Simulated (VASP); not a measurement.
# Si: core levels, initial state, 5 variants

Si, Fd-3m (no. 227), 2 atoms in the cell. PBE, core levels, initial state; PAW potentials Si (PBE set).

| Cell | Core level of Si (eV) | Time (s) |
|---|---|---|
| strain = -0.02 | 89.78 | 7.9 |
| strain = -0.01 | 89.75 | 7.9 |
| as given | 89.73 | 5.0 |
| strain = 0.01 | 89.77 | 8.2 |
| strain = 0.02 | 89.82 | 8.0 |

Limits: Levels are depths of Si 2p below the valence top; the strain is along z alone, with the lattice in the plane and the fractional coordinates held.

## Input of the first row

INCAR:
```
GGA = PE ; PREC = Accurate
ENCUT = 400 ; EDIFF = 1E-7
LREAL = False ; LASPH = True
ALGO = Normal ; NELM = 120
LWAVE = False ; LCHARG = False
ISMEAR = 0 ; SIGMA = 0.02
KPAR = 2 ; ICORELEVEL = 1
```

KPOINTS:
```
k-points
0
Gamma
  8 8 8
```

POSCAR:
```
Si
1.0
    0.0000000000      2.7218511865      2.6674141628
    2.7218511865      0.0000000000      2.6674141628
    2.7218511865      2.7218511865      0.0000000000
Si
2
Direct
    0.5000000000      0.5000000000      0.5000000000
    0.7500000000      0.7500000000      0.7500000000
```

Commands:
```
cat potpaw_PBE.64/Si/POTCAR > POTCAR
mpirun -np 2 vasp_std > vasp.out
```

VASP 6.6.1 took 7.9 s on 2 cores (Intel Xeon Platinum 8259CL @ 2.50GHz (Skylake/Cascade Lake)), a shared host.
